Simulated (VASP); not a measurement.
From an unnamed-code input to VASP: CsCl (strained rocksalt)

Unnamed-code input

```yaml
crystal:
  lattice:
    - [0.0, 3.502289778, 3.5415154235]
    - [3.502289778, 0.0, 3.5415154235]
    - [3.502289778, 3.502289778, 0.0]
  atoms:
    - { symbol: Cs, position: [0.0, 0.0, 0.0] }
    - { symbol: Cl, position: [0.5, 0.5, 0.5] }
kpoints:
  mp_grid: { grid: [6, 6, 6] }
  band_path:
    path:
      - [0.0, 0.0, 0.0]
      - [0.5, 0.0, 0.5]
      - [0.625, 0.25, 0.625]
      - [0.375, 0.375, 0.75]
      - [0.5, 0.5, 0.5]
      - [0.5, 0.25, 0.75]
    npoints: 1
hamiltonian:
  xc: pbe
scf:
  occupations: { method: fermi_dirac, width: 0.02 }
  n_extra_bands: 4
output:
  forces: true
  stress: true
  eigenvalues: true
  write_density: true
  write_potential: true
  elf: true
  volumetric_format: npy
```

Problem. Which VASP files do the same job?

Solution. 

INCAR

```
ISMEAR = -1
SIGMA = 0.02
LASPH = .TRUE.
NSW = 0
NBANDS = 15
EDIFF = 1E-7
NELM = 120
LWAVE = .FALSE.
GGA = PE
ISIF = 2
LCHARG = .FALSE.
IBRION = -1
ENCUT = 520
PREC = Accurate
LREAL = .FALSE.
```

KPOINTS

```
KPOINTS created by Atomic Simulation Environment
0
Gamma
6 6 6
0 0 0
```

KPOINTS_OPT

```
special points
6
Reciprocal
0.0000000000 0.0000000000 0.0000000000 1
0.5000000000 0.0000000000 0.5000000000 1
0.6250000000 0.2500000000 0.6250000000 1
0.3750000000 0.3750000000 0.7500000000 1
0.5000000000 0.5000000000 0.5000000000 1
0.5000000000 0.2500000000 0.7500000000 1
```

POSCAR

```
Cs Cl
 1.0000000000000000
     0.0000000000000000    3.5022897780000002    3.5415154234999999
     3.5022897780000002    0.0000000000000000    3.5415154234999999
     3.5022897780000002    3.5022897780000002    0.0000000000000000
 Cs  Cl
   1   1
Cartesian
  0.0000000000000000  0.0000000000000000  0.0000000000000000
  3.5022897779999997  3.5022897779999997  3.5415154234999995
```

VASP ran with the recommended PBE PAW datasets (16 valence electrons in the cell). Other inputs would serve too.

```tsv
	unnamed code	VASP
gap between bands v and c	4.88 eV	4.87 eV
least direct gap	4.90 eV	4.89 eV
pressure	0.3 GPa	0.3 GPa
```

Each program uses its own PAW datasets. VASP's cell holds 16 valence electrons and the unnamed code's 16. The unnamed code's stress includes a Pulay correction; VASP's doesn't.

Cost: the PBE single point behind this (2 atoms in its input) needed 54 s of wall time on one MPI rank of Intel Xeon Platinum 8488C. The command was `mpirun -np 1 vasp_std`. The host was shared, so the time is rough.
